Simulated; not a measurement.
KAcTe2 (NaFeO2-type structure)

The computed numbers are results of r²SCAN, scalar-relativistic (no spin polarisation) in a plane-wave PAW code at 600 eV, Γ-centred 6×6×6 mesh, 0.05 eV Gaussian smearing. The datasets are the program's generated set soft_2.

```xyz
4
Lattice="2.4235 1.3992 8.1991 -2.4235 1.3992 8.1991 0.0000 -2.7984 8.1991" Properties=species:S:1:pos:R:3 pbc="T T T"
K     0.0000    0.0000   12.2986
Ac    0.0000    0.0000    0.0000
Te    0.0000    0.0000    6.3527
Te    0.0000    0.0000   18.2444
```

The cell came from substitution into a structure type; whether the compound takes it is for experiment to say.

Cell and atoms are those of this level's equilibrium.

The cell has space group R-3m (read at 0.01 Å). In it the stress is 0.04, 0.04, 0.01, 0.00, 0.00, 0.00 GPa and the largest force component 0.002 eV/Å. Each change below starts from this cell, without further relaxation. Stress is in GPa, positive in compression, in the order xx, yy, zz, yz, xz, xy; energies are counted from the cell above.

**Question.** One atom was moved along a Cartesian axis, and these forces appeared. Which atom, and about how far?
```tsv
atom	Fx (eV/Å)	Fy	Fz
K1	0.000	0.000	0.005
Ac2	0.000	0.000	0.058
Te3	0.000	0.000	-0.080
Te4	0.000	0.000	0.017
```

**Answer.** Atom 3 (Te) is moved by 0.02 Å along z; the energy changes by 0.8 meV per cell.

**Question.** A single strain component, atoms carried along, gave the stress -0.55, -0.15, -0.22, -0.10, 0.00, 0.00. Which component, and about how large?

**Answer.** An engineering strain of 1 % in xx; the energy changes by 2.7 meV per cell.

**Question.** All atoms and the cell are disturbed at random:
```
CELL_PARAMETERS angstrom
2.46740 1.38766 8.15563
-2.41268 1.32332 8.15044
-0.02836 -2.85894 8.17828
ATOMIC_POSITIONS crystal
K 0.43822 0.51106 0.54995
Ac 0.99592 0.98728 0.00471
Te 0.27771 0.27199 0.22586
Te 0.78815 0.72966 0.71949
```
Give the energy change, the stress and the forces.

**Answer.** 266.0 meV per cell; stress 0.61, -0.43, 0.33, 0.59, -0.12, -0.43 GPa. The gap on the mesh goes from 2.25 eV to 2.17 eV.
| atom | Fx (eV/Å) | Fy | Fz |
| --- | --- | --- | --- |
| K1 | 0.392 | 0.424 | -0.004 |
| Ac2 | -0.081 | 0.439 | 0.973 |
| Te3 | 0.184 | -0.587 | -0.199 |
| Te4 | -0.496 | -0.276 | -0.770 |

Kohn–Sham gaps of semilocal functionals lie under measured ones, often by a third or more. For elements this heavy, spin–orbit coupling would shift levels and gaps; it isn't included here.

Timing: 4 timed runs behind this (r2SCAN single point; inputs of 4 atoms) took 27 to 66 s of wall time each, on 4 threads (processor not recorded). The program was a development build.
